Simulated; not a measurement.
**YBRh3, a slab in vacuum**

```yaml
crystal:
  lattice:
    - [4.09967, 0.00000, 0.00000]
    - [-0.00341, -4.09591, 0.00000]
    - [0.00000, 0.00000, 23.10781]
  atoms:
    - { symbol: Y, position: [0.98577, 0.98737, 0.36784] }
    - { symbol: Y, position: [0.00315, 0.99047, 0.55208] }
    - { symbol: Rh, position: [0.52615, 0.46786, 0.36994] }
    - { symbol: Rh, position: [0.55523, 0.46325, 0.54771] }
    - { symbol: Rh, position: [0.55326, 0.98750, 0.45709] }
    - { symbol: Rh, position: [0.50821, 0.03494, 0.63216] }
    - { symbol: Rh, position: [0.98127, 0.47353, 0.45719] }
    - { symbol: Rh, position: [0.00391, 0.57525, 0.63174] }
    - { symbol: B, position: [0.48245, 0.51604, 0.45312] }
    - { symbol: B, position: [0.53170, 0.48388, 0.62482] }
```

Level: r2SCAN, dipole correction along c, no spin polarisation; 500 eV; 5×5×1 (shifted by 0.5, 0.5, 0 steps) mesh; fermi-dirac occupations (width 0.0591 eV); the program, fixed geometry.

Forces: The largest is on Rh4: 5.44 eV/Å, components (-1.55, -1.20, -5.08). It makes 155° with the line to a nearest neighbour, B10 at 1.79 Å, pointing away from it.
Electronic structure: It is a metal, with about 7.6 states/eV a cell as the mean within 0.25 eV of the Fermi level, mostly Rh d (79 %).
Charges: Bader charges in e: Y +1.63 to +1.68, B +0.14 to +0.46, Rh -1.17 to -0.36. In the mean Y gives up most and Rh takes most.

Origin: a slab in vacuum, so it need not be a known compound. Caveats: the exchange-correlation potential is rough where the density is thin; many states at the Fermi level without spin polarisation, so a magnetic state may lie lower; the k mesh is coarse if the cell is a metal; atoms or cell far from equilibrium; stress is the mean over slab and vacuum.

The run behind this (10 atoms in its input) needed 1.7 min of wall time on 2 threads (processor not recorded). The program was a development build.
